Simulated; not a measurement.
## How the conductance of Cu/BN/Cu changes with thickness

Aim: the conductance of Cu/BN/Cu junctions as the barrier thickens. Both electrodes are Cu fcc(111); the barrier is BN wurtzite(0001) (whole bilayers). In the first transport cell, after relaxation, the nearest pair of electrode and barrier is Cu–N at 2.43 Å, at a slant, at the lower face and Cu–N at 2.43 Å, along the normal, at the upper one. All share a net of side 2.56 Å, which strains the lower electrode by -0.3 % and the barrier by +0.0 %, against typed lattice constants near PBE's. The first steps treat the bulk electrodes alone.

Main program and level: unnamed code; PBE DFT, plane waves, PAW files, in the first sound run; inputs show where later runs differ.

## Step 1: Starting point

The structure is trigonal, space group R-3m (No. 166). The conventional cell has a = 2.560 Å, b = 2.560 Å, c = 6.299 Å, α = 90.00°, β = 90.00°, γ = 120.00°. Nearest to Cu lie 12 Cu at 2.56 to 2.57 Å.

## Step 2: Layer spacing of the electrode

The electrode is held to the junction's net and relaxed along the normal; its spacing is used for the ideal lead layers.

The input, input.yaml:

```yaml
crystal:
  lattice:
    - [2.56, 0.0, 0.0]
    - [-1.28, 2.2170250337, 0.0]
    - [0.0, 0.0, 6.2989999144]
  atoms:
    - { symbol: Cu, position: [0.0, 0.0, 0.0] }
    - { symbol: Cu, position: [0.3333333333, 0.6666666667, 0.3333333333] }
    - { symbol: Cu, position: [0.6666666667, 0.3333333333, 0.6666666667] }
kpoints:
  mp_grid: { grid: [18, 18, 5] }
scf:
  occupations: { method: fermi_dirac, width: 0.1 }
  max_iter: 150
hamiltonian:
  xc: pbe
relax:
  f_tol: 0.01
  max_steps: 40
  cell: { fix: [a, b, angles] }
```

The run is started by

```bash
dft run input.yaml --threads 4 --pin off --max-ram 12288MiB --backend cpu --events-out ev --progress --plain --runs-dir out
```

Numbers of over 12 decimals in the logs are rounded to 6 here.

The log of the run:

```text
Engine: dft, x86_64-unknown-linux-gnu
Pseudopotentials: kind: paw
Pseudopotential: Cu, paw, valence charge 19, recommended cutoff 420 eV (normal), Cu.paw
Functional definition: PBE
  parameter kappa = 0.804
  parameter beta = 0.066725
  exchange = pbe_x(kappa = kappa, mu = beta*pi^2/3)
  correlation = pbe_c(beta = beta)
Crystal: 3 atoms, lattice volume = 35.751 Å³
Basis set: ecut = 420 eV, 723 PW (Γ), exchange–correlation on 36×36×90 points (8 copies of the dense FFT grid, shifted against one another)
Bands: 35, of which v1, the nominal top of the filled ones, is band 29 counted from 1 (28 counted from 0)
Symmetry: 36 space group operations
Space group: R-3m (ITA 166), of the structure as read, at distance tolerance 3.3e-5 Å
k-points: 165 of 1620
Non-local potential: Cu, projectors of the file, l = 0: 3, l = 1: 2, l = 2: 3, l = 3: 1
PAW form: soft (Blöchl's): semilocal exchange-correlation on the pseudo side does not see the compensation charge
PAW one-centre angular grid: Cu, 590 points (default); XC on 64 Gauss nodes
Initial density: superposition of atomic densities (neutral atoms: chi_scale 0, normalization atom), corrected by the library's trained network
Initial wavefunctions: pseudopotential atomic-orbital guess
Functional: x = pbe(κ = 0.804, μ = 0.219515), c = pbe(β = 0.066725)
SCF iter   1: F=—  HF=-19875.537193 eV  |F-HF|=—  |Δ(HF+E_count)|=         —  Δρ=7.55e-4  dr2=5.53e-5  ethr=1.77e-3  ⟨swp⟩=5.1  Hψ=18795  notcnv=0  defer=60
preconditioner: auto → Kerker (q_TF=auto, 2.949 Å⁻¹)  [metal: Δε(μ)=0.029 eV  Ē_g=11.238 eV  σ=0.100 eV  W_gap=0.07  n_scr=10 (ndim 8)  ℏωp=35.7 eV  f_vac=0.000  D(μ)=0.92/eV (n_scr^D=4)]
SCF iter   2: F=—  HF=-19875.537594 eV  |F-HF|=—  |Δ(HF+E_count)|=   4.02e-4  Δρ=4.72e-4  dr2=2.98e-5  ethr=9.70e-8  ⟨swp⟩=3.1  Hψ=15060  notcnv=0  defer=62
SCF iter   3: F=—  HF=-19875.537643 eV  |F-HF|=—  |Δ(HF+E_count)|=   4.84e-5  Δρ=1.75e-4  dr2=3.70e-6  ethr=5.22e-8  ⟨swp⟩=2.0  Hψ=8313  notcnv=0  defer=62
SCF iter   4: F=—  HF=-19875.537643 eV  |F-HF|=—  |Δ(HF+E_count)|=   5.74e-7  Δρ=5.02e-5  dr2=5.44e-7  ethr=6.50e-9  ⟨swp⟩=2.5  Hψ=9413  notcnv=0  defer=62
iter 5 did not close the SCF: its close was put off for the readings that it lacked (scf_convergence_deferred on its scf_iter line)
SCF iter   5: F=-19875.537644 eV  HF=-19875.537644 eV  |F-HF|=2.57e-9  |Δ(HF+E_count)|=   2.84e-7  Δρ=1.41e-5  dr2=5.21e-8  ethr=9.54e-10  ⟨swp⟩=2.1  Hψ=7912  notcnv=0  defer=62
SCF iter   6: F=-19875.537644 eV  HF=-19875.537644 eV  |F-HF|=2.18e-11  |Δ(HF+E_count)|=   1.72e-8  Δρ=3.25e-6  dr2=2.68e-9  ethr=9.13e-11  ⟨swp⟩=2.3  Hψ=17978  notcnv=0
SCF 1 converged in 6 iterations: F = -19875.537644 eV  dr2 = 2.68e-9
  greatest PAW one-centre occupation: 1.000 electrons in one spin orbital (limit 2), on the Cu atom at site 2 (counted from 0), in its partial waves of l = 0
relax step   1: F+E_penalty+E_count = -19875.53764378 eV  Δ(F+E_penalty+E_count) = +0.000e0 eV  max|allowed force component| = 7.727e-27 eV/Å  Δτ_max = 0.0000 Å  P = +0.506 GPa  Ω = 35.751 Å³  fix = [a, b, alpha, beta, gamma]  reactions: a +0.816, b +0.816 GPa  (6 SCF iters, dr2 threshold 1.00e-7 eV, accepted)
Crystal: 3 atoms, lattice volume = 35.744 Å³
Initial density: handed on by an earlier stage of this run
Initial wavefunctions: those handed on with the density
iter 1 solved again at ethr=2.13e-9 eV; its pass at ethr=3.10e-3 eV (dr2=1.21e-6 eV) is discarded
SCF iter   1: F=—  HF=-19875.537645 eV  |F-HF|=—  |Δ(HF+E_count)|=         —  Δρ=7.55e-5  dr2=1.27e-6  ethr=2.13e-9  ⟨swp⟩=2.1  Hψ=23906  notcnv=0
SCF iter   2: F=—  HF=-19875.537653 eV  |F-HF|=—  |Δ(HF+E_count)|=   7.81e-6  Δρ=1.80e-5  dr2=9.13e-8  ethr=2.13e-9  ⟨swp⟩=2.1  Hψ=7597  notcnv=0
SCF iter   3: F=—  HF=-19875.537653 eV  |F-HF|=—  |Δ(HF+E_count)|=   4.19e-8  Δρ=1.26e-5  dr2=4.57e-8  ethr=1.60e-10  ⟨swp⟩=2.3  Hψ=8685  notcnv=0
iter 4 did not close the SCF: its close was put off for the readings that it lacked (scf_convergence_deferred on its scf_iter line)
SCF iter   4: F=-19875.537653 eV  HF=-19875.537653 eV  |F-HF|=1.54e-9  |Δ(HF+E_count)|=   6.50e-9  Δρ=2.63e-6  dr2=1.00e-9  ethr=8.03e-11  ⟨swp⟩=2.1  Hψ=7498  notcnv=0
iter 5 did not close the SCF: its close was put off for the readings that it lacked (scf_convergence_deferred on its scf_iter line)
SCF iter   5: F=-19875.537653 eV  HF=-19875.537653 eV  |F-HF|=1.46e-11  |Δ(HF+E_count)|=   2.43e-9  Δρ=4.89e-7  dr2=5.92e-11  ethr=1.76e-12  ⟨swp⟩=2.0  Hψ=10513  notcnv=0
SCF iter   6: F=-19875.537653 eV  HF=-19875.537653 eV  |F-HF|=3.64e-12  |Δ(HF+E_count)|=  2.55e-11  Δρ=1.15e-7  dr2=3.46e-12  ethr=1.00e-12  ⟨swp⟩=1.8  Hψ=13252  notcnv=0
SCF 2 converged in 6 iterations: F = -19875.537653 eV  dr2 = 3.46e-12
relax step   2: F+E_penalty+E_count = -19875.53765287 eV  Δ(F+E_penalty+E_count) = -9.091e-6 eV  max|allowed force component| = 3.553e-29 eV/Å  Δτ_max = 0.0000 Å  P = +0.534 GPa  Ω = 35.744 Å³  energy of the carried Pulay correction = +5.253e-6 eV  fix = [a, b, alpha, beta, gamma]  reactions: a +0.833, b +0.833 GPa  (6 SCF iters, dr2 threshold 3.18e-8 eV, accepted)
Crystal: 3 atoms, lattice volume = 35.734 Å³
iter 1 solved again at ethr=3.93e-9 eV; its pass at ethr=3.10e-3 eV (dr2=2.24e-6 eV) is discarded
SCF iter   1: F=—  HF=-19875.537654 eV  |F-HF|=—  |Δ(HF+E_count)|=         —  Δρ=1.02e-4  dr2=2.35e-6  ethr=3.93e-9  ⟨swp⟩=2.1  Hψ=23610  notcnv=0
preconditioner: auto → Kerker (q_TF=auto, 2.949 Å⁻¹)  [metal: Δε(μ)=0.029 eV  Ē_g=11.240 eV  σ=0.100 eV  W_gap=0.07  n_scr=10 (ndim 8)  ℏωp=35.7 eV  f_vac=0.000  D(μ)=0.92/eV (n_scr^D=4)]
SCF iter   2: F=—  HF=-19875.537662 eV  |F-HF|=—  |Δ(HF+E_count)|=   7.69e-6  Δρ=2.36e-5  dr2=1.62e-7  ethr=3.93e-9  ⟨swp⟩=2.2  Hψ=7828  notcnv=0
SCF iter   3: F=—  HF=-19875.537662 eV  |F-HF|=—  |Δ(HF+E_count)|=   7.17e-8  Δρ=1.67e-5  dr2=8.36e-8  ethr=2.84e-10  ⟨swp⟩=2.3  Hψ=8879  notcnv=0
iter 4 did not close the SCF: its close was put off for the readings that it lacked (scf_convergence_deferred on its scf_iter line)
SCF iter   4: F=-19875.537662 eV  HF=-19875.537662 eV  |F-HF|=2.56e-9  |Δ(HF+E_count)|=   1.27e-8  Δρ=3.72e-6  dr2=2.20e-9  ethr=1.47e-10  ⟨swp⟩=2.1  Hψ=7528  notcnv=0
iter 5 did not close the SCF: its close was put off for the readings that it lacked (scf_convergence_deferred on its scf_iter line)
SCF iter   5: F=-19875.537662 eV  HF=-19875.537662 eV  |F-HF|=2.18e-11  |Δ(HF+E_count)|=   4.01e-9  Δρ=7.87e-7  dr2=1.73e-10  ethr=3.86e-12  ⟨swp⟩=2.0  Hψ=10502  notcnv=0
SCF iter   6: F=-19875.537662 eV  HF=-19875.537662 eV  |F-HF|=3.64e-12  |Δ(HF+E_count)|=  4.37e-11  Δρ=1.91e-7  dr2=1.03e-11  ethr=1.00e-12  ⟨swp⟩=2.0  Hψ=15068  notcnv=0
SCF 3 converged in 6 iterations: F = -19875.537662 eV  dr2 = 1.03e-11
relax step   3: F+E_penalty+E_count = -19875.53766201 eV  Δ(F+E_penalty+E_count) = -9.139e-6 eV  max|allowed force component| = 1.193e-28 eV/Å  Δτ_max = 0.0000 Å  P = +0.571 GPa  Ω = 35.734 Å³  energy of the carried Pulay correction = +1.246e-5 eV  fix = [a, b, alpha, beta, gamma]  reactions: a +0.856, b +0.856 GPa  (6 SCF iters, dr2 threshold 1.06e-8 eV, accepted)
Initial wavefunctions: pseudopotential atomic-orbital guess (no wavefunctions were taken with the density)
iter 1 solved again at ethr=6.63e-10 eV; its pass at ethr=3.10e-3 eV (dr2=3.78e-7 eV) is discarded
SCF iter   1: F=—  HF=-19875.537639 eV  |F-HF|=—  |Δ(HF+E_count)|=         —  Δρ=1.77e-6  dr2=1.66e-10  ethr=6.63e-10  ⟨swp⟩=4.3  Hψ=39881  notcnv=0
preconditioner: auto → Kerker (q_TF=auto, 2.949 Å⁻¹)  [metal: Δε(μ)=0.029 eV  Ē_g=11.241 eV  σ=0.100 eV  W_gap=0.07  n_scr=10 (ndim 8)  ℏωp=35.7 eV  f_vac=0.000  D(μ)=0.92/eV (n_scr^D=4)]
SCF iter   2: F=—  HF=-19875.537647 eV  |F-HF|=—  |Δ(HF+E_count)|=   8.07e-6  Δρ=1.61e-6  dr2=5.19e-10  ethr=1.00e-12  ⟨swp⟩=2.2  Hψ=10778  notcnv=0
SCF iter   3: F=—  HF=-19875.537647 eV  |F-HF|=—  |Δ(HF+E_count)|=  3.64e-12  Δρ=5.88e-7  dr2=6.54e-11  ethr=1.00e-12  ⟨swp⟩=1.0  Hψ=5811  notcnv=0
iter 4 did not close the SCF: its close was put off for the readings that it lacked (scf_convergence_deferred on its scf_iter line)
SCF iter   4: F=-19875.537647 eV  HF=-19875.537647 eV  |F-HF|=0.00e0  |Δ(HF+E_count)|=  1.82e-11  Δρ=2.28e-7  dr2=9.62e-12  ethr=1.00e-12  ⟨swp⟩=1.0  Hψ=5775  notcnv=0
iter 5 did not close the SCF: its close was put off for the readings that it lacked (scf_convergence_deferred on its scf_iter line)
SCF iter   5: F=-19875.537647 eV  HF=-19875.537647 eV  |F-HF|=0.00e0  |Δ(HF+E_count)|=    0.00e0  Δρ=7.27e-8  dr2=1.08e-12  ethr=1.00e-12  ⟨swp⟩=1.0  Hψ=5775  notcnv=0
iter 6 did not close the SCF: its close was put off for the readings that it lacked (scf_convergence_deferred on its scf_iter line)
SCF iter   6: F=-19875.537647 eV  HF=-19875.537647 eV  |F-HF|=3.64e-12  |Δ(HF+E_count)|=    0.00e0  Δρ=1.51e-8  dr2=6.02e-14  ethr=1.00e-12  ⟨swp⟩=1.0  Hψ=5775  notcnv=0
iter 7 did not close the SCF: its close was put off for the readings that it lacked (scf_convergence_deferred on its scf_iter line)
SCF iter   7: F=-19875.537647 eV  HF=-19875.537647 eV  |F-HF|=1.09e-11  |Δ(HF+E_count)|=  3.64e-12  Δρ=1.52e-9  dr2=6.35e-16  ethr=1.00e-12  ⟨swp⟩=1.0  Hψ=5775  notcnv=0
SCF iter   8: F=-19875.537647 eV  HF=-19875.537647 eV  |F-HF|=7.28e-12  |Δ(HF+E_count)|=  3.64e-12  Δρ=4.29e-10  dr2=2.44e-17  ethr=1.00e-12  ⟨swp⟩=2.1  Hψ=15440  notcnv=0
SCF 4 converged in 8 iterations: F = -19875.537647 eV  dr2 = 2.44e-17
relax step   4: F+E_penalty+E_count = -19875.53764701 eV  Δ(F+E_penalty+E_count) = +1.500e-5 eV  max|allowed force component| = 3.740e-29 eV/Å  Δτ_max = 0.0000 Å  P = +0.572 GPa  Ω = 35.734 Å³  fix = [a, b, alpha, beta, gamma]  reactions: a +0.857, b +0.857 GPa  stress off target by 1.47e-3 GPa on what of the cell is left free  SCF on the basis re-selected at this cell (its energy is not comparable with the rows above)  (8 SCF iters)
basis re-selected at this cell: Δ(F+E_penalty+E_count) = +1.500e-5 eV, ΔP = +0.001 GPa vs the last step (what re-selecting the basis moved, of the pressure what is left beyond the Pulay correction that the steps carried, after the strain that the cell walked since its last selection, with what the two solves' SCF thresholds leave and, on support functions, any second-order correction that the steps lacked; it is no m [...]
SCF converged after 8 iterations
Free energy (F): -19875.537647 eV
Harris-Foulkes:  -19875.537647 eV  (|F-HF|=7.28e-12)
Internal energy: -19875.507492 eV  (E = F + TS)
E sigma→0 (E₀):  -19875.522570 eV
Entropy (-TS):   -0.030155 eV (-10.052 meV/atom)
Fermi energy:    16.602947 eV
--- Per-component energies (eV) ---
  E_band       = -1087.139323
  E_kinetic    = 899.527327
  E_local      = -12197.972937  (includes V_loc(G=0)·N_el)
  E_nonlocal   = 1169.511541
  E_hartree    = 5371.984885
  E_xc         = -268.554129
  E_vxc        = -346.555814  (∫ρ·V_xc dr)
  E_paw        = -4988.686184  (= ΣΔE_a)
  E_vpaw       = -1355.620049  (= ΣTr[D̂ρ^β])
  E_aug_tail   = 0.000838  (compensation charges beyond the density's cutoff)
  E_ewald      = -9861.318834
  E_smearing   = -0.030155  (= −TS)
  E_closure    = 0.000000  (closes the sum)
  Σ components = -19875.537647   (vs F -19875.537647, Δ=0.00e0)
--- Forces (eV/Å), atoms counted from 1 ---
  atom   1  Cu     0.00000000    -0.00000000     0.00000000
  atom   2  Cu    -0.00000000     0.00000000     0.00000000
  atom   3  Cu    -0.00000000     0.00000000    -0.00000000
  max |Σ_I F_I| component: 2.24e-29 eV/Å
--- Stress (GPa, compression-positive) ---
        0.856754      -0.000000      -0.000000
       -0.000000       0.856754       0.000000
       -0.000000       0.000000       0.001468
  P = ⅓ Tr σ = 0.5717 GPa (5.717 kbar)
--- Relaxed structure (3 steps of the walk, 3 accepted, 1 SCFs on fresh bases) ---
  F+E_penalty+E_count = -19875.53764701 eV   max|allowed force component| = 3.740e-29 eV/Å   (the final SCF, on the basis selected at the relaxed cell)
  cell:  # Å, volume = 35.7341 Å³
    - [2.560000, 0, 0]
    - [-1.280000, 2.217025, 0]
    - [0, 0, 6.296111]
  atoms:
    - { symbol: Cu, position: [0, 0, 0] }
    - { symbol: Cu, position: [0.333333, 0.666667, 0.333333] }
    - { symbol: Cu, position: [0.666667, 0.333333, 0.666667] }
```

Run time: 12 s. Hardware: 4 threads of Intel Xeon Platinum 8259CL at 2.50GHz (Skylake/Cascade Lake), shared host; peak memory 0.53 GiB; 34 s of CPU time.

Little changed from the start: no atom moved by 0.005 Å and no cell edge by 0.1 %.

This step gave:

```yaml
free_energy: -19875.5376 eV
fermi_energy: 16.60 eV
pressure: 0.5717 GPa
```

[end of part 1 of 6]

[Logs are printed without paths, hosts, clocks, repeated set-up lines and the standing remarks that a program may print on its own settings, such as how far it seeks lower states.]

[Hosts, paths, dates, database ids (printed as entryN), source tags and the programs' standing remarks are cut or masked in the printed files.]
